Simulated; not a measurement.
**A strain series on GeSi (zincblende): isotropic on every length**

Zincblende GeSi, relaxed with r2SCAN in a PAW code, then strained (isotropic on every length; changes of length per length, axes as in the cell below) with the atoms relaxed again within the symmetry that is left. It is cubic, F-43m (No. 216); a = 5.545 Å in the conventional setting, 21.31 Å³ an atom. Ge has 4 Si at 2.40 Å; Si has 4 Ge at 2.40 Å. Simulation only: spin-unpolarised, and no claim that this is the phase found in nature.

```xyz
2
Lattice="0.0000 2.7723 2.7723 2.7723 0.0000 2.7723 2.7723 2.7723 0.0000" Properties=species:S:1:pos:R:3 pbc="T T T"
Ge    0.0000    0.0000    0.0000
Si    1.3862    1.3862    1.3862
```

Gaps are the least over each mesh (PBE 8×8×8, r2SCAN 8×8×8, HSE06 6×6×6 when unstrained) and the special points, which keep their unstrained names; stress is the change from the unstrained cell, compression positive.

| strain (%) | gap, PBE (eV) | gap, r2SCAN (eV) | gap, HSE06 (eV) | edges, HSE06 | mean stress, r2SCAN (GPa) | energy rise, r2SCAN (meV/atom) |
| --- | --- | --- | --- | --- | --- | --- |
| -1.34 | 0.495 | 0.710 | 1.035 | Γ → Γ–X (0.85) | +3.75 | 9.6 |
| 0.0 | 0.563 | 0.773 | 1.099 | Γ → Γ–X (0.84) | 0.00 | 0.0 |
| +2.0 | 0.652 | 0.855 | 1.182 | Γ → Γ–X (0.83) | -4.40 | 18.8 |
| +3.0 | 0.580 | 0.865 | 1.202 | Γ → L | -6.14 | 40.9 |

Between zero and the nearest strains the slope of the HSE06 gap against strain is +0.048 eV per percent for negative and +0.041 for positive strain.

The runs are scalar-relativistic, without spin-orbit coupling.

Where an edge lies off the special points, it is a point of the mesh or the k point where a search put PBE's edge or least direct gap, reused for the other functionals, whose own edges may lie a little apart.

The meshes of the hybrids are coarse, so their gaps aren't converged to the digits shown.

Wall-clock times with 2 atoms in the input: PBE single point (4 runs), 0.7 to 5.8 s each; r2SCAN single point (4 runs), 1.5 to 13 s each; HSE06 single point (4 runs), 27 s to 4.8 min each. They ran on 2 to 4 threads (processor not recorded). Launch command of the longest: `dft run input.yaml --threads 2 --pin off --max-ram 2211MiB --backend cpu --events-out ev --progress --plain --runs-dir out`. Each time covers all that its run computed. The program was a development build.
